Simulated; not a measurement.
Relaxing manganese (simple cubic)

Computed with DFT, r2SCAN, plane waves (500 eV) with PAW, scalar-relativistic. The PAW files were generated under PBE, with cores re-solved for the functional.

k-point mesh 12×12×12, Fermi-Dirac smearing 0.05 eV, starting moments 3.00, -3.00 μB. Cell and atoms relax.

Starting structure:

```xyz
2
Lattice="0.0000 2.3325 2.3325 2.3325 0.0000 2.3325 2.3325 2.3325 0.0000" Properties=species:S:1:pos:R:3 pbc="T T T"
Mn    0.0000    0.0000    0.0000
Mn    2.3325    2.3325    2.3325
```

The pressure at the start is 14.7 GPa. By how much does the volume change?

From 12.69 to 16.67 Å³ per atom, 31.3 %. The final cell has a = 2.554 Å.

How much energy does the relaxation gain?

124.2 meV per atom.

Path of the relaxation (the plane waves are chosen anew near the end, which can shift the energy a little):

```tsv
step	E − E(final) (meV/atom)	V (Å³/atom)	P (GPa)	max force (eV/Å)
0	124.24	12.689	14.70	0.000
1	76.00	13.339	9.68	0.000
2	21.28	14.801	3.31	0.000
3	4.36	16.255	0.79	0.000
4	3.54	16.626	0.08	0.000
5	3.55	16.667	0.00	0.000
6	0.00	16.667	0.02	0.000
```

Which magnetic state does it end in?

antiferromagnetic, largest moment 3.71 μB in the atomic sphere; moments 3.71, -3.71 μB.

Timing: the r2SCAN relaxation behind this (2 atoms in its input) took 2.5 min of wall time on one thread of Intel Xeon Platinum 8259CL (Skylake/Cascade Lake). The command was `dft run input.yaml --threads 1 --pin off --max-ram 3584MiB --backend cpu --events-out ev --progress --plain --runs-dir out`. The host was shared, so the time is rough. The program was a development build.
